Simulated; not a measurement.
A relaxed cell of MgCd5S6 is given with its symmetry left out. The cell was found from a structure generator's guess, not taken from experiment.

The calculation used an electronic-structure code, DFT PBE, scalar-relativistic, plane waves, PAW. Cutoff 420 eV, Γ-centred mesh, Gaussian smearing, no spin polarisation.

```yaml
crystal:
  lattice:
    - [3.85826, 0.00000, 0.00000]
    - [0.00000, 3.85826, 0.00000]
    - [0.00000, 0.00000, 16.38851]
  atoms:
    - { symbol: Mg, position: [0.50000, 0.50000, 0.50000] }
    - { symbol: Cd, position: [0.00000, 0.00000, 0.00000] }
    - { symbol: Cd, position: [0.50000, 0.50000, 0.83099] }
    - { symbol: Cd, position: [0.00000, 0.00000, 0.66414] }
    - { symbol: Cd, position: [0.00000, 0.00000, 0.33586] }
    - { symbol: Cd, position: [0.50000, 0.50000, 0.16901] }
    - { symbol: S, position: [0.00000, 0.00000, 0.83158] }
    - { symbol: S, position: [0.50000, 0.50000, 0.66156] }
    - { symbol: S, position: [0.00000, 0.00000, 0.50000] }
    - { symbol: S, position: [0.50000, 0.50000, 0.33844] }
    - { symbol: S, position: [0.00000, 0.00000, 0.16842] }
    - { symbol: S, position: [0.50000, 0.50000, 0.00000] }
```

Energies over the elements count from the elements' standard structures at the same level, with no fitted energy shifts.

Task: What space group does it have?

Result: P4/mmm (No. 123), with Mg and Cd ordered on rock salt sites. Conventional cell: a = 3.858 Å, c = 16.389 Å. Mg is surrounded by 6 S at 2.65–2.73 Å; Cd on a site of symmetry 4/mmm has 6 S at 2.73–2.76 Å; around Cd on a site of symmetry 4mm lie 6 S at 2.73–2.78 Å; S on a site of symmetry 4mm has 6 Cd at 2.73–2.76 Å; 4 more sites not described.

Task: How far does it lie from the elements in energy?

Result: −0.666 eV/atom.

Task: Is it a metal?

Result: No, the gap on the 10×10×4 mesh is 0.25 eV.

The last run used a 10×10×4 mesh (in the run's order of axes) for its 12-atom cell and Gaussian smearing of 0.02 eV. Kohn–Sham gaps at this level usually fall short of measured ones. The reference form of S is held partly by dispersion forces, which this level lacks. Small gaps are read on the mesh alone, and bands can cross between its points. A structure relaxed within its symmetry needn't be a true minimum. Another cell of MgCd5S6 relaxed alike, in P-4m2, lies 120 meV/atom lower, so this cell isn't the stable form at this level.

Wall time of the runs with 12 atoms in the input, where recorded: PBE single point, 10 s; PBE cell relaxation (3 runs), 53 s to 7.3 min each. They ran on one thread of Intel Xeon Platinum 8259CL (Skylake/Cascade Lake). Launch command: `dft run input.yaml --threads 1 --pin off --max-ram 2560MiB --backend cpu --events-out ev --progress --plain --runs-dir out`. Each time covers all that its run computed. The hosts were shared with other jobs. The program was a development build.
